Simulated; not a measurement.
Structure: a free-standing 1T monolayer of ZnF₂, at its r2SCAN minimum. The sheet's in-plane cell has a = 3.117 Å, b = 3.117 Å (γ = 120.0°), and its outermost atoms lie 1.93 Å apart along the normal. Zn is surrounded by 6 F at 2.04 Å; F is surrounded by 3 Zn at 2.04 Å.

5 runs of the program on this cell differ in the functional (and in the settings that go with it). Levels are in eV from each run's valence top; v1 is the last filled band, c1 the first empty one.

Run A, mean stress +0.8 N/m (compression positive):
```
point     v2     v1     c1     c2
    Γ   0.00   0.00   7.93  10.67
    M  -0.37  -0.01  12.41  13.79
    K  -0.35  -0.35  13.03  15.95
```

Run B, mean stress +0.9 N/m (compression positive):
```
point     v2     v1     c1     c2
    Γ   0.00   0.00   7.17   9.97
    M  -0.37  -0.01  11.63  13.02
    K  -0.34  -0.34  12.24  15.18
```

Run C, mean stress -2.3 N/m (compression positive):
```
point     v2     v1    c1     c2
    Γ   0.00   0.00  4.53   7.78
    M  -0.39  -0.05  8.53  10.25
    K  -0.38  -0.38  9.07  12.41
```

Run D, mean stress 0.0 N/m (compression positive):
```
point     v2     v1     c1     c2
    Γ   0.00   0.00   5.41   8.62
    M  -0.43  -0.06   9.65  11.35
    K  -0.40  -0.40  10.21  13.56
```

Run E, mean stress +2.8 N/m (compression positive):
```
point     v2     v1    c1     c2
    Γ   0.00   0.00  4.66   7.75
    M  -0.40  -0.06  8.75  10.45
    K  -0.39  -0.39  9.29  12.60
```

Question: Match the runs to LDA, PBE, r2SCAN, HSE06, PBE0.

Answer: A is PBE0, B is HSE06, C is LDA, D is r2SCAN, E is PBE. In order of the gap: LDA 4.53, PBE 4.66, r2SCAN 5.41, HSE06 7.17, PBE0 7.93 eV. The stress vanishes for r2SCAN, which relaxed the cell.

(Calculated; spin-unpolarised; the phase may be known or hypothetical.)

The stress of a hybrid is loosely converged in these runs.

The meshes of the hybrids are coarse, so their gaps aren't converged to the digits shown.

Wall times with 3 atoms in the input: LDA single point, 2.7 s on 2 threads; PBE band structure, 3.4 s on 2 threads; r2SCAN relaxation, 6.6 s on one NVIDIA H100 GPU, with 2 threads; r2SCAN single point, 7.5 s on 2 threads; PBE relaxation, 15 s on one NVIDIA H100 GPU, with 2 threads; PBE0 single point, 19 s on one NVIDIA H100 GPU, with 2 threads; HSE06 single point, 21 s on one NVIDIA H100 GPU, with 2 threads. They ran on 2 threads of AMD EPYC 7R13 (Zen 3), plus one NVIDIA H100 GPU for 4 of the runs. This isn't a like-for-like benchmark. The hosts were shared, so the times are rough. The program was a development build.
